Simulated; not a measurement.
# Ga started on a Zn site and Zn started on an Al site in spinel ZnAl2O4, 56 atoms, charge 0

Wanted: geometry and frontier levels of the defect cell, compared across PBEsol and HSE06.

Method: density functional theory, PAW datasets, plane waves.

### 1 The system as built

56 atoms (1 Ga, 15 Al, 32 O, 8 Zn); a = 8.091 Å, b = 8.091 Å, c = 8.091 Å, α = 90.00°, β = 90.00°, γ = 90.00°. All atoms were shaken off their sites by about 0.02 Å along each axis. Defect site 1: (0.875, 0.375, 0.375). Defect site 2: (0.750, 0.250, 0.000).

Plan of the steps: (2) PBEsol relaxation at the single k point (¼, ¼, ¼), on 8 threads of Intel Xeon 6975P-C; (3) HSE06 single point at the single k point (¼, ¼, ¼), on 8 threads of Intel Xeon 6975P-C.

### 2 PBEsol relaxation in the fixed cell

The input, in.yaml:

```yaml
crystal:
  lattice:
    - [8.090807, 0.000000, 0.000000]
    - [0.000000, 8.090807, 0.000000]
    - [0.000000, 0.000000, 8.090807]
  atoms:
    - { symbol: Ga, position: [0.873160, 0.376724, 0.376535] }
    - { symbol: Al, position: [0.500409, 0.001254, 0.000686] }
    - { symbol: Al, position: [0.748121, 0.995288, 0.249440] }
    - { symbol: Al, position: [0.004707, 0.504722, 0.999840] }
    - { symbol: Al, position: [0.251260, 0.750178, 0.999664] }
    - { symbol: Al, position: [0.999079, 0.003687, 0.500164] }
    - { symbol: Al, position: [0.501637, 0.499412, 0.496590] }
    - { symbol: Al, position: [0.252133, 0.247873, 0.504684] }
    - { symbol: Al, position: [0.252548, 0.501282, 0.251042] }
    - { symbol: Al, position: [0.499626, 0.249134, 0.246328] }
    - { symbol: Al, position: [0.753450, 0.747510, 0.497456] }
    - { symbol: Al, position: [0.252708, 0.996870, 0.743218] }
    - { symbol: Al, position: [0.752281, 0.500975, 0.751754] }
    - { symbol: Al, position: [0.001105, 0.747645, 0.248253] }
    - { symbol: Al, position: [0.999339, 0.249874, 0.754072] }
    - { symbol: Al, position: [0.504371, 0.746904, 0.755049] }
    - { symbol: O, position: [0.514141, 0.015109, 0.236989] }
    - { symbol: O, position: [0.733942, 0.241685, 0.236341] }
    - { symbol: O, position: [0.515408, 0.238734, 0.012221] }
    - { symbol: O, position: [0.740551, 0.013297, 0.012620] }
    - { symbol: O, position: [0.012845, 0.512155, 0.237412] }
    - { symbol: O, position: [0.234564, 0.738485, 0.234688] }
    - { symbol: O, position: [0.010323, 0.736965, 0.010485] }
    - { symbol: O, position: [0.234468, 0.511416, 0.013676] }
    - { symbol: O, position: [0.011779, 0.018167, 0.740117] }
    - { symbol: O, position: [0.236573, 0.230318, 0.739206] }
    - { symbol: O, position: [0.014098, 0.236141, 0.519529] }
    - { symbol: O, position: [0.234386, 0.015495, 0.513461] }
    - { symbol: O, position: [0.259449, 0.260811, 0.267906] }
    - { symbol: O, position: [0.482594, 0.490412, 0.262185] }
    - { symbol: O, position: [0.488186, 0.264605, 0.483331] }
    - { symbol: O, position: [0.265563, 0.486167, 0.481444] }
    - { symbol: O, position: [0.512235, 0.511469, 0.737771] }
    - { symbol: O, position: [0.738346, 0.734546, 0.734246] }
    - { symbol: O, position: [0.514307, 0.737358, 0.511438] }
    - { symbol: O, position: [0.734438, 0.510998, 0.520116] }
    - { symbol: O, position: [0.760049, 0.765880, 0.268143] }
    - { symbol: O, position: [0.985338, 0.987362, 0.262851] }
    - { symbol: O, position: [0.986012, 0.761564, 0.483186] }
    - { symbol: O, position: [0.762876, 0.987780, 0.486116] }
    - { symbol: O, position: [0.761212, 0.263275, 0.763880] }
    - { symbol: O, position: [0.988020, 0.489044, 0.764816] }
    - { symbol: O, position: [0.987057, 0.266299, 0.983786] }
    - { symbol: O, position: [0.766412, 0.486587, 0.985979] }
    - { symbol: O, position: [0.258552, 0.763136, 0.762052] }
    - { symbol: O, position: [0.482778, 0.992087, 0.760290] }
    - { symbol: O, position: [0.488236, 0.762577, 0.988217] }
    - { symbol: O, position: [0.266226, 0.985848, 0.984262] }
    - { symbol: Zn, position: [0.745799, 0.250772, 0.001847] }
    - { symbol: Zn, position: [0.375242, 0.869968, 0.374369] }
    - { symbol: Zn, position: [0.374645, 0.375498, 0.872428] }
    - { symbol: Zn, position: [0.123597, 0.121072, 0.125707] }
    - { symbol: Zn, position: [0.874724, 0.876936, 0.874383] }
    - { symbol: Zn, position: [0.626152, 0.623195, 0.122475] }
    - { symbol: Zn, position: [0.625927, 0.125619, 0.630378] }
    - { symbol: Zn, position: [0.125317, 0.628297, 0.626391] }
  symmetry: { detect: false }
kpoints:
  mp_grid: { grid: [1, 1, 1], shift: [0.25, 0.25, 0.25] }
hamiltonian:
  xc: pbesol
scf:
  occupations: { method: fermi_dirac, width: 0.01 }
relax:
  f_tol: 0.03
  max_steps: 80
  escape_saddle: false
  adjacent_minimum: "off"
output:
  forces: true
  eigenvalues: true
  populations: true
```

The run is started by

```
> dft run in.yaml --threads 8 --pin off --max-ram 13300MiB --runs-dir r --events-out ev --progress --plain
```

Standard output:

```text
Pseudopotentials: kind: paw
Functional definition: PBEsol
  exchange = pbesol_x
  correlation = pbesol_c
Crystal: 56 atoms, lattice volume = 529.634 Å³
Basis set: ecut = 420 eV, 10395 PW (Γ), exchange–correlation on 120×120×120 points (8 copies of the dense FFT grid, shifted against one another)
Bands: 229, of which v1, the nominal top of the filled ones, is band 173 counted from 1 (172 counted from 0)
Symmetry: 1 space group operations
k-points: 1
Non-local potential: Ga, projectors of the file, l = 0: 2, l = 1: 2, l = 2: 3, l = 3: 1
Non-local potential: Al, projectors of the file, l = 0: 2, l = 1: 2, l = 2: 1
Non-local potential: O, projectors of the file, l = 0: 2, l = 1: 2, l = 2: 1
Non-local potential: Zn, projectors of the file, l = 0: 2, l = 1: 2, l = 2: 3, l = 3: 1
PAW form: soft (Blöchl's): semilocal exchange-correlation on the pseudo side does not see the compensation charge
PAW frozen core: Ga, regenerated for the run's functional, and the local potential with it (the file was generated under x = pbe(κ = 0.804, μ = 0.2195149727645171), c = pbe(β = 0.06672455060314922))
PAW frozen core: Al, regenerated for the run's functional, and the local potential with it (the file was generated under x = pbe(κ = 0.804, μ = 0.2195149727645171), c = pbe(β = 0.06672455060314922))
PAW frozen core: O, regenerated for the run's functional, and the local potential with it (the file was generated under x = pbe(κ = 0.804, μ = 0.2195149727645171), c = pbe(β = 0.06672455060314922))
PAW frozen core: Zn, regenerated for the run's functional, and the local potential with it (the file was generated under x = pbe(κ = 0.804, μ = 0.2195149727645171), c = pbe(β = 0.06672455060314922))
PAW one-centre angular grid: Ga, 590 points (default); XC on 64 Gauss nodes
PAW one-centre angular grid: Al, 110 points (default); XC on 64 Gauss nodes
PAW one-centre angular grid: O, 110 points (default); XC on 64 Gauss nodes
PAW one-centre angular grid: Zn, 590 points (default); XC on 64 Gauss nodes
Initial density: superposition of atomic densities (neutral atoms: chi_scale 0, normalization atom), corrected by the library's trained network
Initial wavefunctions: pseudopotential atomic-orbital guess
Functional: x = pbesol(κ = 0.804, μ = 0.12345679012345678), c = pbesol(β = 0.046)
SCF iter   1: F=—  HF=-55869.053862 eV  |F-HF|=—  |Δ(HF+E_count)|=         —  Δρ=1.61e-2  dr2=1.08e0  ethr=1.77e-3  ⟨swp⟩=6.0  Hψ=965  notcnv=0  defer=34
preconditioner: auto → Resta (q_TF=auto, 2.541 Å⁻¹)  ε∞=4.7  [insulator: Δε(μ)=2.531 eV  Ē_g=15.701 eV  σ=0.010 eV  W_gap=1.00  n_scr=146 (ndim 8)  ℏωp=30.0 eV  f_vac=0.000  D(μ)=0.00/eV (n_scr^D=0)  ε∞_Penn≈4.7]
SCF iter   2: F=—  HF=-55868.737961 eV  |F-HF|=—  |Δ(HF+E_count)|=   3.16e-1  Δρ=2.19e-3  dr2=2.62e-2  ethr=3.11e-4  ⟨swp⟩=3.0  Hψ=445  notcnv=0  defer=48
SCF iter   3: F=—  HF=-55868.733350 eV  |F-HF|=—  |Δ(HF+E_count)|=   4.61e-3  Δρ=1.34e-3  dr2=1.07e-2  ethr=7.56e-6  ⟨swp⟩=2.0  Hψ=261  notcnv=0  defer=48
SCF iter   4: F=—  HF=-55868.735141 eV  |F-HF|=—  |Δ(HF+E_count)|=   1.79e-3  Δρ=8.28e-4  dr2=2.21e-3  ethr=3.08e-6  ⟨swp⟩=2.0  Hψ=330  notcnv=0  defer=48
SCF iter   5: F=—  HF=-55868.733839 eV  |F-HF|=—  |Δ(HF+E_count)|=   1.30e-3  Δρ=1.76e-4  dr2=1.44e-4  ethr=6.38e-7  ⟨swp⟩=2.0  Hψ=330  notcnv=0  defer=48
SCF iter   6: F=—  HF=-55868.733889 eV  |F-HF|=—  |Δ(HF+E_count)|=   5.00e-5  Δρ=9.52e-5  dr2=3.54e-5  ethr=4.16e-8  ⟨swp⟩=2.0  Hψ=372  notcnv=0  defer=48
SCF iter   7: F=-55868.733873 eV  HF=-55868.733873 eV  |F-HF|=4.00e-7  |Δ(HF+E_count)|=   1.67e-5  Δρ=2.11e-5  dr2=1.32e-6  ethr=6.50e-9  ⟨swp⟩=14.0  Hψ=1403  notcnv=0
SCF 1 converged in 7 iterations: F = -55868.733873 eV  dr2 = 1.32e-6
relax step   1: F+E_penalty+E_count = -55868.73387301 eV  Δ(F+E_penalty+E_count) = +0.000e0 eV  max|allowed force component| = 3.809e0 eV/Å  Δτ_max = 0.0000 Å  (7 SCF iters, dr2 threshold 2.25e-5 eV, accepted)
Initial density: handed on by an earlier stage of this run
Initial wavefunctions: those handed on with the density
iter 1 solved again at ethr=2.99e-5 eV; its pass at ethr=3.10e-3 eV (dr2=1.03e-1 eV) is discarded
SCF iter   1: F=—  HF=-55870.296427 eV  |F-HF|=—  |Δ(HF+E_count)|=         —  Δρ=5.39e-3  dr2=1.07e-1  ethr=2.99e-5  ⟨swp⟩=2.0  Hψ=785  notcnv=0  defer=48
preconditioner: auto → Resta (q_TF=auto, 2.541 Å⁻¹)  ε∞=4.6  [insulator: Δε(μ)=3.072 eV  Ē_g=15.825 eV  σ=0.010 eV  W_gap=1.00  n_scr=146 (ndim 8)  ℏωp=30.0 eV  f_vac=0.000  D(μ)=0.00/eV (n_scr^D=0)  ε∞_Penn≈4.6]
SCF iter   2: F=—  HF=-55870.270359 eV  |F-HF|=—  |Δ(HF+E_count)|=   2.61e-2  Δρ=2.72e-3  dr2=2.92e-2  ethr=2.99e-5  ⟨swp⟩=4.0  Hψ=359  notcnv=0  defer=48
SCF iter   3: F=—  HF=-55870.266440 eV  |F-HF|=—  |Δ(HF+E_count)|=   3.92e-3  Δρ=1.02e-3  dr2=4.27e-3  ethr=8.43e-6  ⟨swp⟩=3.0  Hψ=336  notcnv=0  defer=48
SCF iter   4: F=—  HF=-55870.264763 eV  |F-HF|=—  |Δ(HF+E_count)|=   1.68e-3  Δρ=2.59e-4  dr2=3.43e-4  ethr=1.23e-6  ⟨swp⟩=2.0  Hψ=378  notcnv=0  defer=48
SCF iter   5: F=—  HF=-55870.264705 eV  |F-HF|=—  |Δ(HF+E_count)|=   5.81e-5  Δρ=1.57e-4  dr2=1.03e-4  ethr=9.91e-8  ⟨swp⟩=2.0  Hψ=322  notcnv=0  defer=48
SCF iter   6: F=-55870.264666 eV  HF=-55870.264667 eV  |F-HF|=9.07e-7  |Δ(HF+E_count)|=   3.75e-5  Δρ=3.35e-5  dr2=6.64e-6  ethr=2.89e-8  ⟨swp⟩=11.0  Hψ=1219  notcnv=0
SCF 2 converged in 6 iterations: F = -55870.264666 eV  dr2 = 6.64e-6
relax step   2: F+E_penalty+E_count = -55870.26466622 eV  Δ(F+E_penalty+E_count) = -1.531e0 eV  max|allowed force component| = 2.045e0 eV/Å  Δτ_max = 0.0786 Å  (6 SCF iters, dr2 threshold 1.00e-4 eV, accepted)
SCF iter   1: F=—  HF=-55871.134754 eV  |F-HF|=—  |Δ(HF+E_count)|=         —  Δρ=9.83e-3  dr2=3.72e-1  ethr=6.31e-4  ⟨swp⟩=4.0  Hψ=544  notcnv=0  defer=48
preconditioner: auto → Resta (q_TF=auto, 2.541 Å⁻¹)  ε∞=4.6  [insulator: Δε(μ)=4.070 eV  Ē_g=15.857 eV  σ=0.010 eV  W_gap=1.00  n_scr=146 (ndim 8)  ℏωp=30.0 eV  f_vac=0.000  D(μ)=0.00/eV (n_scr^D=0)  ε∞_Penn≈4.6]
SCF iter   2: F=—  HF=-55871.016344 eV  |F-HF|=—  |Δ(HF+E_count)|=   1.18e-1  Δρ=4.81e-3  dr2=9.95e-2  ethr=1.08e-4  ⟨swp⟩=3.0  Hψ=413  notcnv=0  defer=48
[... from here the SCF cycle lines were not kept, up to the last twenty ...]
SCF iter   6: F=—  HF=-55870.983570 eV  |F-HF|=—  |Δ(HF+E_count)|=   1.38e-4  Δρ=6.42e-5  dr2=2.74e-5  ethr=1.03e-7  ⟨swp⟩=2.0  Hψ=345  notcnv=0  defer=48
SCF iter   7: F=-55870.983568 eV  HF=-55870.983574 eV  |F-HF|=6.36e-6  |Δ(HF+E_count)|=   3.97e-6  Δρ=3.89e-5  dr2=6.06e-6  ethr=7.92e-9  ⟨swp⟩=12.0  Hψ=1292  notcnv=0
SCF 3 converged in 7 iterations: F = -55870.983568 eV  dr2 = 6.06e-6
relax step   3: F+E_penalty+E_count = -55870.98356775 eV  Δ(F+E_penalty+E_count) = -7.189e-1 eV  max|allowed force component| = 4.688e-1 eV/Å  Δτ_max = 0.1086 Å  (7 SCF iters, dr2 threshold 1.00e-4 eV, accepted)
[... 8 lines left out ...]
relax step   4: F+E_penalty+E_count = -55871.05336238 eV  Δ(F+E_penalty+E_count) = -6.979e-2 eV  max|allowed force component| = 8.599e-2 eV/Å  Δτ_max = 0.0435 Å  (6 SCF iters, dr2 threshold 1.37e-5 eV, accepted)
SCF iter   1: F=—  HF=-55871.051638 eV  |F-HF|=—  |Δ(HF+E_count)|=         —  Δρ=5.73e-4  dr2=7.98e-4  ethr=2.52e-6  ⟨swp⟩=2.0  Hψ=450  notcnv=0  defer=48
preconditioner: auto → Resta (q_TF=auto, 2.541 Å⁻¹)  ε∞=4.6  [insulator: Δε(μ)=4.146 eV  Ē_g=15.853 eV  σ=0.010 eV  W_gap=1.00  n_scr=146 (ndim 8)  ℏωp=30.0 eV  f_vac=0.000  D(μ)=0.00/eV (n_scr^D=0)  ε∞_Penn≈4.6]
SCF iter   2: F=—  HF=-55871.051342 eV  |F-HF|=—  |Δ(HF+E_count)|=   2.96e-4  Δρ=2.67e-4  dr2=1.74e-4  ethr=2.31e-7  ⟨swp⟩=2.0  Hψ=405  notcnv=0  defer=48
SCF iter   3: F=—  HF=-55871.051292 eV  |F-HF|=—  |Δ(HF+E_count)|=   4.98e-5  Δρ=4.98e-5  dr2=9.55e-6  ethr=5.03e-8  ⟨swp⟩=2.0  Hψ=322  notcnv=0  defer=48
SCF iter   4: F=—  HF=-55871.054039 eV  |F-HF|=—  |Δ(HF+E_count)|=   2.75e-3  Δρ=2.26e-5  dr2=2.52e-6  ethr=2.76e-9  ⟨swp⟩=2.0  Hψ=354  notcnv=0  defer=48
SCF iter   5: F=—  HF=-55871.054039 eV  |F-HF|=—  |Δ(HF+E_count)|=   7.38e-8  Δρ=1.43e-5  dr2=8.91e-7  ethr=7.27e-10  ⟨swp⟩=2.0  Hψ=345  notcnv=0  defer=48
SCF iter   6: F=-55871.054039 eV  HF=-55871.054039 eV  |F-HF|=5.42e-8  |Δ(HF+E_count)|=   1.62e-7  Δρ=3.58e-6  dr2=6.91e-8  ethr=2.89e-11  ⟨swp⟩=7.0  Hψ=1050  notcnv=0
SCF 5 converged in 6 iterations: F = -55871.054039 eV  dr2 = 6.91e-8
relax step   5: F+E_penalty+E_count = -55871.05403859 eV  Δ(F+E_penalty+E_count) = -6.762e-4 eV  max|allowed force component| = 7.165e-3 eV/Å  Δτ_max = 0.0053 Å  (6 SCF iters, accepted)
SCF converged after 6 iterations
Free energy (F): -55871.054039 eV
Harris-Foulkes:  -55871.054039 eV  (|F-HF|=5.42e-8)
Internal energy: -55871.054039 eV  (E = F + TS)
E sigma→0 (E₀):  -55871.054039 eV
Fermi energy:    10.176326 eV
--- Per-component energies (eV) ---
  E_band       = 522.451243
  E_kinetic    = 7248.993423
  E_local      = -26543.768634  (includes V_loc(G=0)·N_el)
  E_nonlocal   = 7087.728679
  E_hartree    = 10776.518154
  E_xc         = -4111.330922
  E_vxc        = -3956.301941  (∫ρ·V_xc dr)
  E_paw        = -28031.948749  (= ΣΔE_a)
  E_vpaw       = -4867.316424  (= ΣTr[D̂ρ^β])
  E_aug_tail   = 0.077051  (compensation charges beyond the density's cutoff)
  E_ewald      = -22305.981155
  E_core_change = 8.658116  (= ΣΔE_core)
  E_smearing   = -0.000000  (= −TS)
  E_closure    = 0.000000  (closes the sum)
  Σ components = -55871.054039   (vs F -55871.054039, Δ=0.00e0)
--- Forces (eV/Å), atoms counted from 1 ---
  atom   1  Ga    -0.00485272    -0.00682201     0.00151690
  atom   2  Al    -0.00262631    -0.00384796    -0.00243661
  atom   3  Al    -0.00003459     0.00126168    -0.00200511
  atom   4  Al    -0.00186014    -0.00003767    -0.00213693
  atom   5  Al     0.00091546     0.00119357     0.00040843
  atom   6  Al    -0.00116097     0.00174219     0.00181003
  atom   7  Al     0.00095189    -0.00139255     0.00152828
  atom   8  Al     0.00047727     0.00004523     0.00152372
  atom   9  Al     0.00232196    -0.00005573     0.00017307
  atom  10  Al     0.00023163    -0.00032808    -0.00294166
  atom  11  Al     0.00099298     0.00105427     0.00157036
  atom  12  Al     0.00035060     0.00039347    -0.00014283
  atom  13  Al    -0.00310393    -0.00008739     0.00062331
  atom  14  Al    -0.00020440     0.00297931     0.00029915
  atom  15  Al     0.00021554    -0.00265056     0.00065143
  atom  16  Al     0.00088642     0.00116117    -0.00074350
  atom  17  O     -0.00187716    -0.00016336     0.00396929
  atom  18  O      0.00059645    -0.00052248     0.00716590
  atom  19  O      0.00000132    -0.00003614    -0.00048688
  atom  20  O     -0.00008766     0.00051107    -0.00029870
  atom  21  O      0.00340849     0.00279123    -0.00180896
  atom  22  O      0.00100499     0.00133166     0.00055381
  atom  23  O     -0.00010825    -0.00243347     0.00228840
  atom  24  O     -0.00244306    -0.00066805     0.00222386
  atom  25  O      0.00202989    -0.00001194     0.00097660
  atom  26  O     -0.00070189     0.00188846     0.00137878
  atom  27  O      0.00313035    -0.00144487    -0.00375740
  atom  28  O     -0.00011507    -0.00054593     0.00103911
  atom  29  O     -0.00013306    -0.00009745    -0.00100871
  atom  30  O      0.00203589    -0.00099582    -0.00187286
  atom  31  O      0.00129159     0.00012416    -0.00398754
  atom  32  O     -0.00180434     0.00009826    -0.00171446
  atom  33  O      0.00053688     0.00100056     0.00156324
  atom  34  O      0.00215087    -0.00105762     0.00229262
  atom  35  O     -0.00071150    -0.00034312     0.00119496
  atom  36  O     -0.00121958     0.00381577    -0.00316065
  atom  37  O      0.00012313    -0.00048449    -0.00178825
  atom  38  O     -0.00103909     0.00185857    -0.00148255
  atom  39  O      0.00003114    -0.00120749    -0.00182743
  atom  40  O      0.00004768     0.00078953    -0.00461218
  atom  41  O     -0.00008709    -0.00008227     0.00271940
  atom  42  O      0.00199578     0.00188500     0.00236562
  atom  43  O     -0.00218643     0.00044701    -0.00027874
  atom  44  O      0.00101189    -0.00165365     0.00023526
  atom  45  O     -0.00275484    -0.00283448    -0.00187898
  atom  46  O     -0.00086089    -0.00093743    -0.00208419
  atom  47  O     -0.00179937     0.00094857    -0.00121932
  atom  48  O      0.00091196    -0.00083704    -0.00094574
  atom  49  Zn     0.00487334     0.00605116     0.00041702
  atom  50  Zn    -0.00123062    -0.00079274     0.00065871
  atom  51  Zn     0.00101237     0.00062055    -0.00233957
  atom  52  Zn    -0.00021399    -0.00015276     0.00417791
  atom  53  Zn    -0.00026125    -0.00102763    -0.00344228
  atom  54  Zn     0.00079749    -0.00059455     0.00279367
  atom  55  Zn    -0.00363093    -0.00314248     0.00046998
  atom  56  Zn     0.00276413     0.00329755     0.00188496
  max |Σ_I F_I| component: 7.18e-5 eV/Å
--- Band table (eV) ---
  k-point 0: bands = [... 161 lower levels ..., "6.9534", "6.9920", "7.0382", "7.0701", "7.1053", "7.1068", "7.1570", "7.1626", "7.4536", "7.4628", "7.8909", "8.1033", "12.2493", "13.3655", "13.8481", "13.8485", "14.2756", "14.4623", "14.5515", "14.6273", "15.2116", "15.4650", "15.5063", "15.7101", ... 44 higher levels ...]
--- Relaxed structure (5 steps of the walk, 5 accepted, 0 SCFs on fresh bases) ---
  F+E_penalty+E_count = -55871.05403859 eV   max|allowed force component| = 7.165e-3 eV/Å
  atoms:
    - { symbol: Ga, position: [0.8739326867299861, 0.37409938412468463, 0.37676239798405164] }
    - { symbol: Al, position: [0.4992794654543248, -0.0005619790640865447, 0.002152073863566186] }
    - { symbol: Al, position: [0.7489722047478227, 0.998018125202555, 0.25088569081232026] }
    - { symbol: Al, position: [5.924966741512923e-6, 0.5001411949539137, 0.9963192516750524] }
[... 5 atoms left out ...]
    - { symbol: Al, position: [0.49788588262713085, 0.24911599169187187, 0.25089390074058654] }
[... 7 atoms left out ...]
    - { symbol: O, position: [0.7362686767260455, 0.2364239101725316, 0.25853175030242354] }
[... 2 atoms left out ...]
    - { symbol: O, position: [0.008005139929680197, 0.5081556098469059, 0.2425958774732589] }
[... 21 atoms left out ...]
    - { symbol: O, position: [1.0026175223923077, 0.26937751119373876, 0.9819628983138025] }
    - { symbol: O, position: [0.7692268677287697, 0.5027532873828996, 0.981970818171916] }
[... 4 atoms left out ...]
    - { symbol: Zn, position: [0.7487117479572875, 0.24883938997736935, -0.00436022304250453] }
[... 7 atoms left out; the next input holds them all, rounded ...]
--- Löwdin populations: 56 sites ---
  site symbol       q [e]
     0     Ga     12.0113
     1     Al      1.8473
     2     Al      1.8312
     3     Al      1.8314
     4     Al      1.8142
     5     Al      1.8078
     6     Al      1.8078
     7     Al      1.8062
     8     Al      1.8037
     9     Al      1.8312
    10     Al      1.8062
    11     Al      1.8146
    12     Al      1.8346
    13     Al      1.8037
    14     Al      1.8346
    15     Al      1.8146
    16      O      6.8875
    17      O      6.7740
    18      O      6.9695
    19      O      6.9695
    20      O      6.7131
    21      O      6.8798
    22      O      6.8794
    23      O      6.8794
    24      O      6.8775
    25      O      6.8793
    26      O      6.7150
    27      O      6.8803
    28      O      6.8814
    29      O      6.8794
    30      O      6.8817
    31      O      6.8824
    32      O      6.8775
    33      O      6.8793
    34      O      6.8803
    35      O      6.7150
    36      O      6.8814
    37      O      6.8793
    38      O      6.8824
    39      O      6.8817
    40      O      6.9699
    41      O      6.8905
    42      O      6.9696
    43      O      6.9696
    44      O      6.8845
    45      O      6.8819
    46      O      6.8842
    47      O      6.8842
    48     Zn     10.4734
    49     Zn     10.4891
    50     Zn     10.4926
    51     Zn     10.4864
    52     Zn     10.4926
    53     Zn     10.4864
    54     Zn     10.4883
    55     Zn     10.4831
  spilling = 0.007997 (of n_electrons = 346.000000)
```

Run time: 11 s. Hardware: 8 threads of Intel Xeon 6975P-C, shared host; peak memory 1.2 GiB.

Recorded steps of the relaxation:

| accepted step | energy change (eV) | largest force component (eV/Å) | SCF cycles |
| --- | --- | --- | --- |
| 1 | 0.000 | 3.809 | 7 |
| 2 | -1.531 | 2.045 | 6 |
| 3 | -2.250 | 0.469 | 7 |
| 4 | -2.319 | 0.086 | 6 |
| 5 | -2.320 | 0.007 | 6 |

Largest shifts, less the median shift:

| atom | shift (Å) | dx | dy | dz |
| --- | --- | --- | --- | --- |
| O41 | 0.197 | 0.075 | 0.058 | -0.173 |
| O18 | 0.176 | 0.021 | -0.041 | 0.170 |
| O19 | 0.162 | -0.141 | -0.057 | 0.057 |
| O20 | 0.153 | -0.071 | -0.124 | 0.054 |
| O44 | 0.141 | 0.025 | 0.132 | -0.042 |
| O43 | 0.133 | 0.128 | 0.026 | -0.024 |
| O36 | 0.132 | 0.059 | 0.010 | -0.117 |
| O27 | 0.122 | -0.015 | 0.045 | -0.113 |

Distances from the placed atom Ga1:

| atom | before (Å) | after (Å) | own shift (Å) |
| --- | --- | --- | --- |
| O18 | 1.936 | 1.843 | 0.185 |
| O36 | 1.947 | 1.871 | 0.122 |
| O27 | 1.983 | 1.871 | 0.114 |
| O21 | 1.935 | 1.879 | 0.066 |
| O41 | 3.389 | 3.197 | 0.188 |
| Al15 | 3.380 | 3.351 | 0.028 |
| Al13 | 3.344 | 3.351 | 0.003 |
| Al7 | 3.311 | 3.355 | 0.038 |

Top filled level 8.103 eV, lowest empty level 12.249 eV: 4.15 eV apart at the single k point (¼, ¼, ¼).

(Continued in part 2 of 2.)
